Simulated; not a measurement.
KCd15S16: reading a single point

```yaml
crystal:
  lattice:
    - [-5.84889, 5.84889, 5.84889]
    - [5.84889, -5.84889, 5.84889]
    - [5.84889, 5.84889, -5.84889]
  atoms:
    - { symbol: K, position: [0.00000, 0.00000, 0.00000] }
    - { symbol: Cd, position: [0.00000, 0.25000, 0.75000] }
    - { symbol: Cd, position: [0.00000, 0.50000, 0.50000] }
    - { symbol: Cd, position: [0.00000, 0.75000, 0.25000] }
    - { symbol: Cd, position: [0.25000, 0.00000, 0.75000] }
    - { symbol: Cd, position: [0.25000, 0.25000, 0.50000] }
    - { symbol: Cd, position: [0.25000, 0.50000, 0.25000] }
    - { symbol: Cd, position: [0.25000, 0.75000, 0.00000] }
    - { symbol: Cd, position: [0.50000, 0.00000, 0.50000] }
    - { symbol: Cd, position: [0.50000, 0.25000, 0.25000] }
    - { symbol: Cd, position: [0.50000, 0.50000, 0.00000] }
    - { symbol: Cd, position: [0.50000, 0.75000, 0.75000] }
    - { symbol: Cd, position: [0.75000, 0.00000, 0.25000] }
    - { symbol: Cd, position: [0.75000, 0.25000, 0.00000] }
    - { symbol: Cd, position: [0.75000, 0.50000, 0.75000] }
    - { symbol: Cd, position: [0.75000, 0.75000, 0.50000] }
    - { symbol: S, position: [0.25840, 0.25840, 0.25840] }
    - { symbol: S, position: [0.25000, 0.50000, 0.00000] }
    - { symbol: S, position: [0.25000, 0.75000, 0.75000] }
    - { symbol: S, position: [0.25000, 0.00000, 0.50000] }
    - { symbol: S, position: [0.50000, 0.25000, 0.00000] }
    - { symbol: S, position: [0.50000, 0.50000, 0.75000] }
    - { symbol: S, position: [0.50000, 0.75000, 0.50000] }
    - { symbol: S, position: [0.50000, 0.00000, 0.25000] }
    - { symbol: S, position: [0.75000, 0.25000, 0.75000] }
    - { symbol: S, position: [0.75000, 0.50000, 0.50000] }
    - { symbol: S, position: [0.75000, 0.75000, 0.25000] }
    - { symbol: S, position: [0.74160, 0.00000, 0.00000] }
    - { symbol: S, position: [0.00000, 0.25000, 0.50000] }
    - { symbol: S, position: [0.00000, 0.50000, 0.25000] }
    - { symbol: S, position: [0.00000, 0.74160, 0.00000] }
    - { symbol: S, position: [0.00000, 0.00000, 0.74160] }
```

Level: r2SCAN, collinear spin; 500 eV; 2×2×2 Γ-centred mesh; fermi-dirac occupations (width 0.1 eV); the program, fixed geometry.

The state carries no moments; the state need not be the lowest.

Problem. What does the stress say?

Solution. The pressure is 2.3 GPa (compression positive), so with the atoms held at these fractions the cell would first expand; the forces are large, so a full relaxation may end otherwise.

Problem. What is the formation energy?

Solution. -0.74 eV an atom against the elements' usual phases (free molecules for gases, crystals otherwise, with no correction for O₂ or N₂), so it is bound against them; other compounds may still compete. Relaxing would lower it.

Problem. What happens at the Fermi level?

Solution. It is a metal, with about 9 states/eV a cell as the mean within 0.25 eV of the Fermi level, mostly S p (91 %).

Problem. Which element gives electrons and which takes them?

Solution. Bader charges in e: K +0.74, Cd +0.93, S -0.92. In the mean Cd gives up most and S takes most.

Problem. Which atom feels the largest force, and which way?

Solution. The largest is on S17 (and as large on other atoms): 1.62 eV/Å, components (0.94, 0.94, 0.94). It makes 72° with the line to a nearest neighbour, Cd6 at 2.51 Å.

Origin: a cell with a point defect, so it need not be a known compound. Caveats: the k mesh is coarse if the cell is a metal; atoms or cell far from equilibrium.

The run behind this (32 atoms in its input) took 1.8 min on 4 threads (processor not recorded). The program was a development build.
